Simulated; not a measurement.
# ThAs (element-swapped structure): how the settings move a single-point run

Question: which choices in the input matter for ThAs (element-swapped structure)?

Method: reference: DFT PBE, plane waves, PAW, scalar-relativistic, no spin polarisation.

## 1. The structure to begin with

It takes space group Fm-3m (No. 225, cubic). The conventional cell has a = 5.976 Å, b = 5.976 Å, c = 5.976 Å, α = 90.00°, β = 90.00°, γ = 90.00°. Around Th (site symmetry m-3m) lie 6 As at 2.99 Å. As (site symmetry m-3m) has 6 Th at 2.99 Å as nearest neighbours.

Coordinates:

```
CELL_PARAMETERS angstrom
0.00000 2.98814 2.98814
2.98814 0.00000 2.98814
2.98814 2.98814 0.00000
ATOMIC_POSITIONS crystal
Th 0.50000 0.50000 0.50000
As 0.00000 0.00000 0.00000
```

## 2. Reference

input.yaml reads:

```yaml
crystal:
  lattice:
    - [0.0, 2.988145, 2.988145]
    - [2.988145, 0.0, 2.988145]
    - [2.988145, 2.988145, 0.0]
  atoms:
    - { symbol: Th, position: [0.5, 0.5, 0.5] }
    - { symbol: As, position: [0.0, 0.0, 0.0] }
  symmetry: { tolerance: 0.0003 }
kpoints:
  mp_grid: { grid: [5, 5, 5], shift: [0, 0, 0] }
magnetization:
  spin_polarized: false
scf:
  occupations: { method: fermi_dirac }
hamiltonian:
  pseudopotentials: { kind: paw }
  xc: pbe
basis:
  ecutwfc: 420
output:
  forces: true
  stress: true
  eigenvalues: true
  write_density: true
  write_potential: true
  elf: true
  volumetric_format: npy
```

On the command line:

```
$ dft run input.yaml --threads 1 --pin off --max-ram 2560MiB --backend cpu --events-out ev --progress --plain --runs-dir out
```

The log of the run (excerpt; [...] marks lines left out):

```text
Warning: RAYON_NUM_THREADS=1 ignored (pool sized by the plan → 1); use --threads N
[...]
Pseudopotentials: kind: paw
Pseudopotential: Th, paw, valence charge 12, recommended cutoff 420 eV (normal), Th.paw
Pseudopotential: As, paw, valence charge 15, recommended cutoff 420 eV (normal), As.paw
Functional definition: PBE
[...]
Crystal: 2 atoms, lattice volume = 53.362 Å³
Basis set: ecut = 420 eV, 1037 PW (Γ), exchange–correlation on 60×60×60 points (8 copies of the dense FFT grid, shifted against one another)
Bands: 18, of which v1, the nominal top of the filled ones, is band 14 counted from 1 (13 counted from 0)
Symmetry: 48 space group operations
Space group: Fm-3m (ITA 225), of the structure as read, at distance tolerance 1.1e-3 Å
k-points: 10 of 125
[...]
SCF iter   1: F=—  HF=-18092.633979 eV  |F-HF|=—  |Δ(HF+E_count)|=         —  Δρ=1.23e-3  dr2=3.70e-4  ethr=1.77e-3  ⟨swp⟩=4.2  Hψ=715  notcnv=0
[...]
SCF iter   6: F=-18092.634524 eV  HF=-18092.634524 eV  |F-HF|=4.78e-9  |Δ(HF+E_count)|=   1.45e-7  Δρ=6.09e-6  dr2=2.17e-8  ethr=3.70e-10  ⟨swp⟩=10.0  Hψ=1348  notcnv=0
[...]
SCF converged after 6 iterations
Free energy (F): -18092.634524 eV
[...]
E sigma→0 (E₀):  -18092.613714 eV
Entropy (-TS):   -0.041620 eV (-20.810 meV/atom)
Fermi energy:    13.930374 eV
[...]
--- Forces (eV/Å), atoms counted from 1 ---
  atom   1  Th     0.00000000    -0.00000000     0.00000000
  atom   2  As    -0.00000000     0.00000000     0.00000000
[...]
--- Stress (GPa, compression-positive) ---
        1.682706       0.000000       0.000000
       -0.000000       1.682706       0.000000
        0.000000       0.000000       1.682706
  P = ⅓ Tr σ = 1.6827 GPa (16.827 kbar)
--- Band table (eV; the first three rows and the last of 10) ---
  k-point 0: bands = ["-25.9454", "-21.3004", "-21.3004", "-21.2813", "-21.2813", "-21.2813", "-3.6875", "-3.6875", "-3.6875", "2.2487", "12.3046", "12.3046", "12.3046", "14.0410", "14.0410", "14.0410", "14.9549", "15.1952"]
[...]
```

Wall time 1.3 s (1 thread of Arm Neoverse V1, shared host); peak memory 0.31 GiB.

## 3. Variant: mp_grid.grid [6, 6, 6]

input.yaml, as its differences from that of step 2:

```diff
@@ -10,3 +10,3 @@
 kpoints:
-  mp_grid: { grid: [5, 5, 5], shift: [0, 0, 0] }
+  mp_grid: { grid: [6, 6, 6], shift: [0, 0, 0] }
 magnetization:
```

On the command line:

```
$ dft run input.yaml --threads 1 --pin off --max-ram 2560MiB --backend cpu --events-out ev --progress --plain --runs-dir out
```

The log of the run (excerpt; [...] marks lines left out):

```text
Warning: RAYON_NUM_THREADS=1 ignored (pool sized by the plan → 1); use --threads N
[...]
[... 4 set-up lines as earlier in the session ...]
[...]
Crystal: 2 atoms, lattice volume = 53.362 Å³
Basis set: ecut = 420 eV, 1037 PW (Γ), exchange–correlation on 60×60×60 points (8 copies of the dense FFT grid, shifted against one another)
Bands: 18, of which v1, the nominal top of the filled ones, is band 14 counted from 1 (13 counted from 0)
[... 2 set-up lines as earlier in the session ...]
k-points: 16 of 216
[...]
SCF iter   1: F=—  HF=-18092.613715 eV  |F-HF|=—  |Δ(HF+E_count)|=         —  Δρ=1.37e-3  dr2=4.49e-4  ethr=1.77e-3  ⟨swp⟩=4.1  Hψ=1148  notcnv=0
[...]
SCF iter   6: F=-18092.614078 eV  HF=-18092.614078 eV  |F-HF|=6.08e-9  |Δ(HF+E_count)|=   3.98e-9  Δρ=6.33e-6  dr2=2.30e-8  ethr=3.70e-10  ⟨swp⟩=9.2  Hψ=2015  notcnv=0
[...]
SCF converged after 6 iterations
Free energy (F): -18092.614078 eV
[...]
E sigma→0 (E₀):  -18092.596437 eV
Entropy (-TS):   -0.035283 eV (-17.641 meV/atom)
Fermi energy:    13.943982 eV
[...]
--- Forces (eV/Å), atoms counted from 1 ---
  atom   1  Th     0.00000000    -0.00000000     0.00000000
  atom   2  As    -0.00000000    -0.00000000    -0.00000000
[...]
--- Stress (GPa, compression-positive) ---
        1.860108       0.000000       0.000000
        0.000000       1.860108       0.000000
       -0.000000       0.000000       1.860108
  P = ⅓ Tr σ = 1.8601 GPa (18.601 kbar)
--- Band table (eV; the first three rows and the last of 16) ---
  k-point 0: bands = ["-25.9349", "-21.2695", "-21.2695", "-21.2504", "-21.2504", "-21.2504", "-3.6808", "-3.6808", "-3.6808", "2.2625", "12.3161", "12.3161", "12.3161", "14.0421", "14.0421", "14.0421", "14.9620", "15.1995"]
[...]
```

It took 1.7 s on 1 thread of Arm Neoverse V1, shared host; peak memory 0.32 GiB.

Changing the k-point mesh moves the energy by +10.2 meV/atom. The energy is not variational in the mesh, so the sign tells nothing.

## 4. Changed: symmetry.detect false, dr2_threshold 1.0e-08, xc lda, tolerance left out

input.yaml, as its differences from that of step 2:

```diff
@@ -8,3 +8,3 @@
     - { symbol: As, position: [0.0, 0.0, 0.0] }
-  symmetry: { tolerance: 0.0003 }
+  symmetry: { detect: false }
 kpoints:
@@ -15,5 +15,6 @@
   occupations: { method: fermi_dirac }
+  convergence: { dr2_threshold: 1.0e-08 }
 hamiltonian:
   pseudopotentials: { kind: paw }
-  xc: pbe
+  xc: lda
 basis:
@@ -24,5 +25 @@
   eigenvalues: true
-  write_density: true
-  write_potential: true
-  elf: true
-  volumetric_format: npy
```

On the command line:

```
$ dft run input.yaml --threads 1 --pin off --max-ram 2560MiB --backend cpu --events-out ev --progress --plain --runs-dir out
```

The log of the run (excerpt; [...] marks lines left out):

```text
Warning: output.stress: scf.convergence.dr2_threshold = 1e-8 eV is looser than the 2e-10 eV advised for a printed stress (1e-10 eV for each atom of the cell: 2). What an SCF threshold leaves in a stress goes as its square root, and in the free energy as the threshold itself, and one [...]
Warning: RAYON_NUM_THREADS=1 ignored (pool sized by the plan → 1); use --threads N
[...]
[... 3 set-up lines as earlier in the session ...]
Functional definition: SPW92
[...]
Crystal: 2 atoms, lattice volume = 53.362 Å³
Basis set: ecut = 420 eV, 1037 PW (Γ)
Bands: 18, of which v1, the nominal top of the filled ones, is band 14 counted from 1 (13 counted from 0)
Symmetry: 1 space group operations
k-points: 63 of 125 (time reversal used)
[...]
SCF iter   1: F=—  HF=-17648.876012 eV  |F-HF|=—  |Δ(HF+E_count)|=         —  Δρ=3.85e-3  dr2=5.07e-3  ethr=1.77e-3  ⟨swp⟩=4.2  Hψ=4551  notcnv=0
[...]
SCF iter   7: F=-17648.873825 eV  HF=-17648.873825 eV  |F-HF|=1.19e-9  |Δ(HF+E_count)|=   2.56e-8  Δρ=2.29e-6  dr2=3.87e-9  ethr=3.70e-11  ⟨swp⟩=3.0  Hψ=5067  notcnv=0
[...]
SCF converged after 7 iterations
Free energy (F): -17648.873825 eV
[...]
E sigma→0 (E₀):  -17648.852957 eV
Entropy (-TS):   -0.041736 eV (-20.868 meV/atom)
Fermi energy:    13.639739 eV
[...]
--- Forces (eV/Å), atoms counted from 1 ---
  atom   1  Th     0.00000005    -0.00000005    -0.00000001
  atom   2  As    -0.00000001     0.00000003    -0.00000001
[...]
--- Stress (GPa, compression-positive) ---
       -3.524842      -0.000000      -0.000000
       -0.000000      -3.524839      -0.000000
       -0.000000      -0.000000      -3.524842
  P = ⅓ Tr σ = -3.5248 GPa (-35.248 kbar)
--- Band table (eV; the first three rows and the last of 63) ---
  k-point 0: bands = ["-26.3448", "-21.6728", "-21.6728", "-21.6529", "-21.6529", "-21.6529", "-3.9760", "-3.9760", "-3.9760", "1.9354", "12.0361", "12.0361", "12.0361", "13.7455", "13.7455", "13.7455", "14.6557", "14.9229"]
[...]
```

It took 6.6 s on 1 thread of Arm Neoverse V1, shared host; peak memory 0.36 GiB.

A change of functional puts the total energy on another scale; the pressure goes from 1.7 to -3.5 GPa. At this fixed cell a lower pressure means that this functional prefers a smaller volume than the reference.

## 5. Changing settings: ecutwfc 600 eV

input.yaml, as its differences from that of step 2:

```diff
@@ -19,3 +19,3 @@
 basis:
-  ecutwfc: 420
+  ecutwfc: "600 eV"
 output:
@@ -24,5 +24 @@
   eigenvalues: true
-  write_density: true
-  write_potential: true
-  elf: true
-  volumetric_format: npy
```

On the command line:

```
$ dft run input.yaml --threads 1 --pin off --max-ram 2560MiB --backend cpu --events-out ev --progress --plain --runs-dir out
```

The log of the run (excerpt; [...] marks lines left out):

```text
Warning: RAYON_NUM_THREADS=1 ignored (pool sized by the plan → 1); use --threads N
[...]
[... 4 set-up lines as earlier in the session ...]
[...]
Crystal: 2 atoms, lattice volume = 53.362 Å³
Basis set: ecut = 600 eV, 1807 PW (Γ), exchange–correlation on 72×72×72 points (8 copies of the dense FFT grid, shifted against one another)
Bands: 18, of which v1, the nominal top of the filled ones, is band 14 counted from 1 (13 counted from 0)
[... 2 set-up lines as earlier in the session ...]
k-points: 10 of 125
[...]
SCF iter   1: F=—  HF=-18092.635771 eV  |F-HF|=—  |Δ(HF+E_count)|=         —  Δρ=1.27e-3  dr2=3.57e-4  ethr=1.77e-3  ⟨swp⟩=4.2  Hψ=719  notcnv=0
[...]
SCF iter   6: F=-18092.636372 eV  HF=-18092.636372 eV  |F-HF|=1.59e-9  |Δ(HF+E_count)|=   1.97e-7  Δρ=6.07e-6  dr2=2.02e-8  ethr=3.70e-10  ⟨swp⟩=6.2  Hψ=831  notcnv=0
[...]
SCF converged after 6 iterations
Free energy (F): -18092.636372 eV
[...]
E sigma→0 (E₀):  -18092.615561 eV
Entropy (-TS):   -0.041621 eV (-20.811 meV/atom)
Fermi energy:    13.929896 eV
[...]
--- Forces (eV/Å), atoms counted from 1 ---
  atom   1  Th     0.00000000    -0.00000000     0.00000000
  atom   2  As    -0.00000000     0.00000000     0.00000000
[...]
--- Stress (GPa, compression-positive) ---
        1.675793       0.000000      -0.000000
        0.000000       1.675793       0.000000
       -0.000000      -0.000000       1.675793
  P = ⅓ Tr σ = 1.6758 GPa (16.758 kbar)
--- Band table (eV; the first three rows and the last of 10) ---
  k-point 0: bands = ["-25.9458", "-21.3039", "-21.3039", "-21.2848", "-21.2848", "-21.2848", "-3.6877", "-3.6877", "-3.6877", "2.2486", "12.3041", "12.3041", "12.3041", "14.0407", "14.0407", "14.0407", "14.9543", "15.1948"]
[...]
```

Run time: 1.5 s. Hardware: 1 thread of Arm Neoverse V1, shared host; peak memory 0.33 GiB.

Changing the cutoff moves the energy by -0.9 meV/atom. More plane waves (600 against 420 eV) lower the energy, so the reference carries about that much basis error.

## 6. Changed: pseudopotentials.kind nc, pseudopotentials.accuracy standard, hubbard.sites [{species: Th, l: f, u_eff: 4.0}], hubbard.double_counting amf

input.yaml, as its differences from that of step 2:

```diff
@@ -16,4 +16,5 @@
 hamiltonian:
-  pseudopotentials: { kind: paw }
+  pseudopotentials: { kind: nc, accuracy: standard }
   xc: pbe
+  hubbard: { sites: [{ species: Th, l: f, u_eff: 4.0 }], double_counting: amf }
 basis:
@@ -24,5 +25 @@
   eigenvalues: true
-  write_density: true
-  write_potential: true
-  elf: true
-  volumetric_format: npy
```

On the command line:

```
$ dft run input.yaml --threads 1 --pin off --max-ram 2560MiB --backend cpu --events-out ev --progress --plain --runs-dir out
```

The log of the run (excerpt; [...] marks lines left out):

```text
Warning: basis.ecutwfc = 420 eV is below the records' recommended 1142.878222 eV, and the density's cutoff is lower with it unless basis.ecutrho_ratio is high enough to keep the records' density cutoff: compare with a run at a higher cutoff
Warning: RAYON_NUM_THREADS=1 ignored (pool sized by the plan → 1); use --threads N
Th: projections on atomic orbitals take those of the free atom [Xe 4f14] 5d10 5f0 6s2 6p6 6d2 7s2, of charge +0.00 (hamiltonian.pseudopotentials.projection_atoms)
[...]
Pseudopotentials: kind: nc
Pseudopotential: Th, nc, valence charge 22, recommended cutoff 950 eV (normal), Th.nc.paw
Pseudopotential: As, nc, valence charge 15, recommended cutoff 1142.878222 eV (normal), As.nc.paw (PseudoDojo's, or run here from an input of PseudoDojo's; its table is named by hamiltonian.pseudopotentials.accuracy)
[... 1 set-up line as earlier in the session ...]
[...]
Crystal: 2 atoms, lattice volume = 53.362 Å³
[...]
[... 1 set-up line as earlier in the session ...]
k-points: 10 of 125
[...]
SCF iter   1: F=—  HF=-7443.398118 eV  |F-HF|=—  |Δ(HF+E_count)|=         —  Δρ=6.71e-1  dr2=6.56e1  ethr=3.10e-3  ⟨swp⟩=4.7  Hψ=1027  notcnv=0
[...]
SCF iter   8: F=-7406.494628 eV  HF=-7406.494628 eV  |F-HF|=1.44e-9  |Δ(HF+E_count)|=   4.92e-8  Δρ=7.42e-6  dr2=1.87e-8  ethr=2.70e-10  ⟨swp⟩=9.7  Hψ=1214  notcnv=0
[...]
SCF converged after 8 iterations
Free energy (F): -7406.494628 eV
[...]
E sigma→0 (E₀):  -7406.474570 eV
Entropy (-TS):   -0.040116 eV (-20.058 meV/atom)
Fermi energy:    16.839260 eV
[...]
DFT+U double counting: amf (around mean field; hamiltonian.hubbard.double_counting)
--- Forces (eV/Å), atoms counted from 1 ---
  atom   1  Th     0.00000000     0.00000000     0.00000000
  atom   2  As    -0.00000000     0.00000000    -0.00000000
[...]
--- Stress (GPa, compression-positive) ---
       -5.184401       0.000000      -0.000000
       -0.000000      -5.184401       0.000000
        0.000000       0.000000      -5.184401
  P = ⅓ Tr σ = -5.1844 GPa (-51.844 kbar)
--- Band table (eV; the first three rows and the last of 10) ---
[... band rows left out ...]
[...]
Occupation matrices written to <dir>
```

It took 1.1 s on 1 thread of Arm Neoverse V1, shared host; peak memory 0.26 GiB.

After a change of potentials the difference of the totals has no physical meaning; the pressure goes from 1.7 to -5.2 GPa. The Hubbard U changed too. The cutoff is far under what these potentials recommend, so these values carry a basis error that can be large.

## 7. Comparison

```tsv
run	ending	energy change	pressure (GPa)	gap (eV)	force (eV/Å)	cycles	time
reference	converged	0	1.7	0.00	0.00	6	1.3 s
1: mp_grid.grid [6, 6, 6]	converged	+10.2 meV/atom	1.9	0.00	0.00	6	1.7 s
2: symmetry.detect false, dr2_threshold 1.0e-08, xc lda, tolerance left out	converged	not comparable	-3.5	0.00	0.00	7	6.6 s
3: ecutwfc 600 eV	converged	-0.9 meV/atom	1.7	0.00	0.00	6	1.5 s
4: pseudopotentials.kind nc, pseudopotentials.accuracy standard, hubbard.sites [{species: Th, l: f, u_eff: 4.0}], hubbard.double_counting amf	converged	not comparable	-5.2	0.00	0.00	8	1.1 s
```

Times don't compare one to one where runs were asked for different outputs or read a saved state (see the inputs); cycles may leave out searches for a lower state.

Residual by cycle in the longest SCF loop of each run; runs are numbered as in the table. The quantity is the density residual dr2, in eV.

```tsv
cycle	reference	run 1	run 2	run 3	run 4
1	3.7e-4	4.5e-4	0.00507	3.6e-4	65.6
2	1.3e-4	1.9e-4	0.00165	1.3e-4	16.7
3	1.1e-5	3.2e-5	3.4e-5	1.2e-5	0.0547
4	3.3e-6	4.9e-6	2.3e-6	3.4e-6	0.00342
5	3.5e-7	2.9e-7	9.0e-7	4.0e-7	1.0e-4
6	2.2e-8	2.3e-8	9.3e-8	2.0e-8	7.8e-6
7	-	-	3.9e-9	-	3.4e-7
8	-	-	-	-	1.9e-8
```

What this shows: Of the converged runs whose energies compare with the reference's, «mp_grid.grid [6, 6, 6]» moves the energy most (+10.2 meV/atom) and «ecutwfc 600 eV» least (-0.9 meV/atom). Run 4 ran under the cutoff that the potentials recommend, as the log warns, so basis error is mixed into its values, and swamps them where the cutoff is far short. A changed U is a change of model: its shifts are not errors of convergence.

The reference is no final answer either: it is run without spin, though an odd electron count or open d shells could carry moments; its mesh is coarse for a cell with so small a gap or none; the structure is made up and not relaxed.
